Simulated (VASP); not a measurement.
Wanted: the native input for a VASP 6.6.1 run.

```
Task                   : single point
Functional             : revPBE
Potentials or basis    : VASP PAW PBE potentials, release 64 (Pd, B)
Cutoff                 : 520 eV
k mesh                 : 5 × 5 × 5
Occupations            : gaussian, width 0.106 eV
Spin                   : no spin polarisation
Dipole correction      : no
Further INCAR settings : ALGO = Normal; EDIFF = 1e-06; NBANDS = 24
```

The structure of BPd3 lies in POSCAR:

```
BPd3
1.0
    3.7912649131      0.0000000000      0.0000000000
    0.0000000000      3.7912649131      0.0000000000
    0.0000000000      0.0000000000      3.7912649131
Pd B
3 1
Direct
    0.0000000000      0.5000000000      0.5000000000
    0.5000000000      0.0000000000      0.5000000000
    0.5000000000      0.5000000000      0.0000000000
    0.0000000000      0.0000000000      0.0000000000
```

The cell was built by a generator and needn't be a form met in nature.

These files were run (other wordings do the same):

INCAR

```
SYSTEM = BPd3
ALGO = Normal
EDIFF = 1E-6
ENCUT = 520
GGA = RE
ISIF = 2
ISMEAR = 0
LASPH = .True.
LCHARG = .False.
LREAL = .False.
LWAVE = .False.
NBANDS = 24
NELM = 100
PREC = Accurate
SIGMA = 0.106
```

KPOINTS

```
k-points
0
Gamma
  5 5 5
  0 0 0
```

Potentials or basis: VASP PAW PBE potentials, release 64 (Pd, B).

Run with:

```sh
$ cat potpaw_PBE.64/Pd/POTCAR potpaw_PBE.64/B/POTCAR > POTCAR
$ mpirun -np 1 vasp_std > vasp.out
```

It gave:

```json
{
 "Pressure": "-0.3 GPa",
 "Band gap on the k mesh": "none (metal or under the smearing width)"
}
```

Caveat: the PAW data sets were made with another functional, which shifts forces and pressure a little.

Run time: 8.3 s on 1 thread of AMD EPYC 9R45 (Zen 5), with other jobs on the host, peak memory 0.12 GiB.
